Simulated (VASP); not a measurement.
# Zn2SnN2 (P1) in VASP: band structure with PBE

Aim: the band structure of Zn2SnN2 with PBE.

All numbers are computed with VASP 6.6.1; they aren't measurements. Logs are shortened: lines on timing, memory, paths and dates and some standing lists are left out, and cuts for length are marked.

## (1) Starting point

The typed cell holds 5 atoms: a = 3.248 Å, b = 3.430 Å, c = 8.110 Å, α = 84.06°, β = 79.07°, γ = 61.83°.

The cell was built by a generator and needn't be a form met in nature.

## (2) Band structure, PBE

The input, INCAR:

```
PREC = Accurate ; ENCUT = 520
EDIFF = 1E-6 ; ISMEAR = 0
SIGMA = 0.1 ; LREAL = False
LASPH = True ; NELM = 80
ALGO = Normal ; ISIF = 2
LWAVE = False ; LCHARG = False
GGA = PE ; KPAR = 4
```

The input, KPOINTS:

```
Automatic mesh
0
Gamma
  10 10 4
```

The input, POSCAR:

```
Zn2SnN2
1.0
    3.2480330000      0.0000000000      0.0000000000
    1.6192040000      3.0232020000      0.0000000000
    1.5382670000      0.1281630000      7.9618570000
Zn Sn N
2 1 2
Direct
    0.7353320000      0.7959370000      0.3240870000
    0.2797610000      0.4332630000      0.6043930000
    0.9113810000      0.8593330000      0.9336670000
    0.3956680000      0.4359410000      0.3646990000
    0.6778270000      0.4771700000      0.7760220000
```

The input, KPOINTS_OPT:

```
path XGY,LGZ,NGM,RG
10
line-mode
reciprocal
 0.0000000000  0.5000000000  0.0000000000  X
 0.0000000000  0.0000000000  0.0000000000  G

 0.0000000000  0.0000000000  0.0000000000  G
 0.0000000000  0.0000000000  0.5000000000  Y

 0.0000000000  0.5000000000  0.5000000000  L
 0.0000000000  0.0000000000  0.0000000000  G

 0.0000000000  0.0000000000  0.0000000000  G
 0.5000000000  0.0000000000  0.0000000000  Z

 0.5000000000  0.5000000000  0.0000000000  N
 0.0000000000  0.0000000000  0.0000000000  G

 0.0000000000  0.0000000000  0.0000000000  G
 0.5000000000  0.0000000000  0.5000000000  M

 0.5000000000  0.5000000000  0.5000000000  R
 0.0000000000  0.0000000000  0.0000000000  G
```

Potentials or basis: VASP PAW PBE potentials, release 64 (Zn, Sn_d, N).

Started as:

```console
cat potpaw_PBE.64/Zn/POTCAR potpaw_PBE.64/Sn_d/POTCAR potpaw_PBE.64/N/POTCAR > POTCAR
mpirun -np 4 vasp_std > vasp.out
```

OUTCAR:

```text
PREC = Accurate
   ENCUT = 520
   EDIFF = 1E-6
   ISMEAR = 0
   LREAL = False
   LASPH = True
   NELM = 80
   ISIF = 2
   GGA = PE

 ion  position               nearest neighbor table
   1  0.735  0.796  0.324-   4 1.97   4 1.98   4 1.98   2 2.95   2 2.96   2 2.97   3 3.11
   2  0.280  0.433  0.604-   4 1.91   5 2.12   5 2.13   3 2.94   1 2.95   1 2.96   1 2.97
   3  0.911  0.859  0.934-   5 2.23   5 2.36   5 2.37   2 2.94   1 3.11
   4  0.396  0.436  0.365-   2 1.91   1 1.97   1 1.98   1 1.98
   5  0.678  0.477  0.776-   2 2.12   2 2.13   3 2.23   3 2.36   3 2.37

  Warning from LATTYP: Got some problem with cell dimensions!
  Tried to take original basis but could not verify dimensions!
  LATTYP: Found a triclinic cell.
 ALAT       =     3.4295148238
 B/A-ratio  =     0.9470823621
 C/A-ratio  =     2.4703922835
 COS(alpha) =     0.0095531918
 COS(beta)  =     0.3057349253
 COS(gamma) =     0.4721379213

  Lattice vectors:

 A1 = (   1.6192040000,   3.0232020000,   0.0000000000)
 A2 = (   3.2480330000,   0.0000000000,   0.0000000000)
 A3 = (   0.0809370000,   2.8950390000,  -7.9618570000)

Analysis of symmetry for initial positions (statically):
=====================================================================
 Subroutine PRICEL returns:
 Original cell was already a primitive cell.

 Routine SETGRP: Setting up the symmetry group for a
 triclinic supercell.

 Subroutine GETGRP returns: Found  1 space group operations
 (whereof  1 operations were pure point group operations)
 out of a pool of  2 trial point group operations.

The static configuration has the point symmetry C_1 .

Analysis of symmetry for dynamics (positions and initial velocities):
=====================================================================
 Subroutine PRICEL returns:
 Original cell was already a primitive cell.

 Routine SETGRP: Setting up the symmetry group for a
 triclinic supercell.

 Subroutine GETGRP returns: Found  1 space group operations
 (whereof  1 operations were pure point group operations)
 out of a pool of  2 trial point group operations.

The dynamic configuration has the point symmetry C_1 .

 Subroutine INISYM returns: Found  1 space group operations
 (whereof  1 operations are pure point group operations),
 and found     1 'primitive' translations

----------------------------------------------------------------------------------------

                                     Primitive cell

  volume of cell :      78.1811

  direct lattice vectors                    reciprocal lattice vectors
     3.248033000  0.000000000  0.000000000     0.307878645 -0.164897461 -0.056829180
     1.619204000  3.023202000  0.000000000     0.000000000  0.330775119 -0.005324528
     1.538267000  0.128163000  7.961857000     0.000000000  0.000000000  0.125598840

  length of vectors
     3.248033000  3.429514824  8.110108384     0.353850235  0.330817971  0.125598840

  position of ions in fractional coordinates (direct lattice)
     0.735332000  0.795937000  0.324087000
     0.279761000  0.433263000  0.604393000
     0.911381000  0.859333000  0.933667000
     0.395668000  0.435941000  0.364699000
     0.677827000  0.477170000  0.776022000

  ion indices of the primitive-cell ions
   primitive index   ion index
                 1           1
                 2           2
                 3           3
                 4           4
                 5           5

----------------------------------------------------------------------------------------

 KPOINTS: Automatic mesh

Automatic generation of k-mesh.
 Grid dimensions read from file:
 generate k-points for:   10   10    4

 Generating k-lattice:

  Cartesian coordinates                     Fractional coordinates (reciprocal lattice)
     0.030787865 -0.016489746 -0.005682918     0.100000000  0.000000000  0.000000000
     0.000000000  0.033077512 -0.000532453     0.000000000  0.100000000  0.000000000
     0.000000000  0.000000000  0.031399710     0.000000000  0.000000000  0.250000000

  Length of vectors
     0.035385023  0.033081797  0.031399710

  Shift w.r.t. Gamma in fractional coordinates (k-lattice)
     0.000000000  0.000000000  0.000000000

 Subroutine IBZKPT returns following result:
 ===========================================

 Found    204 irreducible k-points:

 Following reciprocal coordinates:
            Coordinates               Weight
  0.000000  0.000000  0.000000      1.000000
  0.100000  0.000000 -0.000000      2.000000
  0.200000  0.000000 -0.000000      2.000000
  0.300000  0.000000 -0.000000      2.000000
  0.400000  0.000000  0.000000      2.000000
  0.500000  0.000000 -0.000000      1.000000
[... 16 lines left out ...]
 -0.400000  0.200000  0.000000      2.000000
 -0.300000  0.200000  0.000000      2.000000
 [... further k-points ...]
   k-points           NKPTS =    204   k-points in BZ     NKDIM =    204   number of bands    NBANDS=     28
   number of dos      NEDOS =    301   number of ions     NIONS =      5
   total plane-waves  NPLWV =  40320
   dimension x,y,z NGX =    24 NGY =   28 NGZ =   60
   dimension x,y,z NGXF=    48 NGYF=   56 NGZF=  120
   ions per type =               2   1   2
   NGX,Y,Z   is equivalent  to a cutoff of  12.28, 13.57, 12.30 a.u.
   NGXF,Y,Z  is equivalent  to a cutoff of  24.57, 27.15, 24.60 a.u.
 SYSTEM =  unknown system
   PREC   = accura    normal or accurate (medium, high low for compatibility)
   ISTART =      0    job   : 0-new  1-cont  2-samecut
   ICHARG =      2    charge: 1-file 2-atom 10-const
   ISPIN  =      1    spin polarized calculation?
   LNONCOLLINEAR =      F non collinear calculations
   LSORBIT =      F    spin-orbit coupling
   LASPH  =      T    aspherical Exc in radial PAW
   ENCUT  =  520.0 eV  38.22 Ry    6.18 a.u.   6.04  6.38 15.08*2*pi/ulx,y,z
   NELM   =     80;   NELMIN=  2; NELMDL= -5     # of ELM steps
   EDIFF  = 0.1E-05   stopping-criterion for ELM
   LREAL  =      F    real-space projection
   EDIFFG = 0.1E-04   stopping-criterion for IOM
   NSW    =      0    number of steps for IOM
   IBRION =     -1    ionic relax: 0-MD 1-quasi-New 2-CG
   NFREE  =      0    steps in history (QN), initial steepest desc. (CG)
   ISIF   =      2    stress and relaxation
   ISYM   =      2    0-nonsym 1-usesym 2-fastsym
   POTIM  = 0.5000    time-step for ionic-motion
   TEBEG  =    0.0;   TEEND  =   0.0 temperature during run
   PSTRESS=    0.0 pullay stress
   NELECT =      48.0000    total number of electrons
   NUPDOWN=      -1.0000    fix difference up-down
   EMIN   =  10.00;   EMAX   =-10.00  energy-range for DOS
   EFERMI =   0.00;   METHOD = LEGACY
   ISMEAR =     0;   SIGMA  =   0.10  broadening in eV -4-tet -1-fermi 0-gaus
   EFERMI_NEDOS =   21; number of points for ismear=-14 and -15
   IALGO  =     38    algorithm
   IMIX   =      4    mixing-type and parameters
     AMIX     =   0.40;   BMIX     =  1.00
     AMIX_MAG =   1.60;   BMIX_MAG =  1.00
  volume/ion in A,a.u.               =      15.64       105.52
  Fermi-wavevector in a.u.,A,eV,Ry     =   1.391408  2.629380 26.341111  1.936017
  Thomas-Fermi vector in A             =   2.515250
   LORBIT       =      0    0 simple, 1 ext, 2 COOP (PROOUT), +10 PAW based schemes
   GGA     = PE    functional components
   LHFCALC =     F    Hartree Fock is set to
   AEXX    =    0.0000 exact exchange contribution
   IVDW    =     0    specifies the selected vdW correction
   LEPSILON=     F    determine dielectric tensor
   LRPA    =     F    only Hartree local field effects (RPA)
 non-spin polarized calculation
 Gauss-broadening in eV      SIGMA  =   0.10
  energy-cutoff  :      520.00
  volume of cell :       78.18
 maximum number of plane-waves:      2128
   NGX = 13   NGY = 13   NGZ = 31

 number of electron      47.9999994 magnetization

 Free energy of the ion-electron system (eV)
  ---------------------------------------------------
  ext. energy  EPLUGINS =         0.00000000
  ---------------------------------------------------
  free energy    TOTEN  =       -21.49063308 eV

  energy without entropy =      -21.48573827  energy(sigma->0) =      -21.48818568

 E-fermi :   4.5426     XC(G=0): -10.5195

 val. band max:        4.5183324865   @ k =   0.1000   0.1000   0.2500
 cond. band min:       4.5505798243   @ k =   0.1000   0.0000   0.2500
 fundamental gap:      0.0322473377
 Fermi energy:         4.5425780159

 k-point     1 :       0.0000    0.0000    0.0000
  band No.  band energies     occupation
      1     -17.5714      2.00000
      2     -17.4935      2.00000
      3     -17.4539      2.00000
      4     -17.3666      2.00000
      5     -17.3640      2.00000
      6     -11.5205      2.00000
[... 20 lines left out ...]
     27      10.0855      0.00000
     28      10.7254      0.00000

 k-point     2 :       0.1000    0.0000   -0.0000
  band No.  band energies     occupation
      1     -17.5553      2.00000
      2     -17.4995      2.00000
      3     -17.4460      2.00000
      4     -17.3756      2.00000
      5     -17.3676      2.00000
      6     -11.4018      2.00000
[... 20 lines left out ...]
     27       9.7583      0.00000
     28      10.2876      0.00000

 k-point     3 :       0.2000    0.0000   -0.0000
  band No.  band energies     occupation
      1     -17.5404      2.00000
      2     -17.4925      2.00000
      3     -17.4238      2.00000
      4     -17.4006      2.00000
      5     -17.3716      2.00000
      6     -11.0674      2.00000
[... 20 lines left out ...]
     27       8.3886      0.00000
     28      10.1608      0.00000

 k-point     4 :       0.3000    0.0000   -0.0000
  band No.  band energies     occupation
      1     -17.5695      2.00000
      2     -17.4503      2.00000
      3     -17.4208      2.00000
      4     -17.3999      2.00000
      5     -17.3683      2.00000
      6     -10.5923      2.00000
[... 578 lines left out ...]
     27       7.7924      0.00000
     28       9.0018      0.00000

 k-point    23 :      -0.4000    0.2000    0.0000
  band No.  band energies     occupation
      1     -17.5719      2.00000
      2     -17.4514      2.00000
      3     -17.4187      2.00000
      4     -17.3989      2.00000
      5     -17.3476      2.00000
      6      -9.8216      2.00000
[... 20 lines left out ...]
     27       7.9399      0.00000
     28       8.5385      0.00000

 k-point    24 :      -0.3000    0.2000    0.0000
  band No.  band energies     occupation
      1     -17.5585      2.00000
      2     -17.4626      2.00000
      3     -17.4220      2.00000
      4     -17.4121      2.00000
      5     -17.3441      2.00000
      6     -10.0272      2.00000
[... 20 lines left out ...]
     27       7.7107      0.00000
     28       8.7859      0.00000

 [... further k-points ...]

------------------------ aborting loop because EDIFF is reached ----------------------------------------

  FORCE on cell =-STRESS in cart. coord.  units (eV):
  Direction    XX          YY          ZZ          XY          YZ          ZX
  --------------------------------------------------------------------------------------
  -------------------------------------------------------------------------------------
  Total        0.0753918      0.0251040      0.0852753      0.0149543      0.0011103      0.0535523
  in kB        1.5450142      0.5144598      1.7475596      0.3064609      0.0227536      1.0974555
  external PRESSURE =       1.2690112 kB  Pullay stress =       0.0000000 kB

 VOLUME and BASIS-vectors are now :
 -----------------------------------------------------------------------------
  energy-cutoff  :      520.00
  volume of cell :       78.18
      direct lattice vectors                 reciprocal lattice vectors
     3.248033000  0.000000000  0.000000000     0.307878645 -0.164897461 -0.056829180
     1.619204000  3.023202000  0.000000000     0.000000000  0.330775119 -0.005324528
     1.538267000  0.128163000  7.961857000     0.000000000  0.000000000  0.125598840

 POSITION                                       TOTAL-FORCE (eV/Angst)
 -----------------------------------------------------------------------------------
      4.17570      2.44781      2.58033        -0.000280      0.002831      0.000426
      2.53993      1.38730      4.81209         0.006100      0.001524     -0.002024
      5.78786      2.71760      7.43372        -0.002279     -0.002771      0.007109
      2.55202      1.36468      2.90368        -0.001459     -0.001958     -0.001550
      4.16797      1.54204      6.17858        -0.002081      0.000373     -0.003961
 -----------------------------------------------------------------------------------
    total drift:                               -0.000950      0.000133      0.000865

  FREE ENERGIE OF THE ION-ELECTRON SYSTEM (eV)
  ---------------------------------------------------
  free  energy   TOTEN  =       -21.4906330776 eV

  energy  without entropy=      -21.4857382741  energy(sigma->0) =      -21.48818568
```

Wall time 50 s (4 MPI ranks of Intel Xeon 6975P-C (Granite Rapids), shared host); peak memory 0.72 GiB.

What came out:

| Item | Value |
| --- | --- |
| Free energy | -21.4906 eV |
| Pressure | 0.1 GPa |
| Largest force | 0.008 eV/Å |
| Band gap along the path | none (metal or under the smearing width) |

Forces in eV/Å, atoms in the order of the input:
```
Zn   0.000  0.003  0.000
Zn   0.006  0.002 -0.002
Sn  -0.002 -0.003  0.007
N   -0.001 -0.002 -0.002
N   -0.002  0.000 -0.004
```

Levels at the corners of the path, in eV from the Fermi level:
```tsv
point	band 21	band 22	band 23	band 24	band 25	band 26	band 27	band 28
X	-3.04	-2.76	-2.01	-1.09	-0.05	2.48	3.29	4.95
Γ	-2.39	-1.98	-0.15	0.42	0.76	1.95	5.54	6.18
Γ	-2.39	-1.98	-0.15	0.42	0.76	1.95	5.54	6.18
Y	-1.98	-1.53	-0.36	-0.14	0.43	2.79	4.65	6.28
L	-2.84	-2.78	-1.86	-1.06	0.49	1.04	3.39	5.08
Γ	-2.39	-1.98	-0.15	0.42	0.76	1.95	5.54	6.18
Γ	-2.39	-1.98	-0.15	0.42	0.76	1.95	5.54	6.18
Z	-3.44	-2.37	-2.06	-1.67	-0.28	2.40	3.60	4.47
N	-3.64	-2.93	-1.68	-1.52	-0.20	2.19	3.42	4.44
Γ	-2.39	-1.98	-0.15	0.42	0.76	1.95	5.54	6.18
Γ	-2.39	-1.98	-0.15	0.42	0.76	1.95	5.54	6.18
M	-3.62	-2.91	-1.67	-1.58	-0.24	2.20	3.53	4.42
R	-3.44	-2.32	-2.12	-1.68	-0.33	2.49	3.63	4.42
Γ	-2.39	-1.98	-0.15	0.42	0.76	1.95	5.54	6.18
```

Caveat: spin-orbit coupling is left out, which moves the levels of the heavy elements.
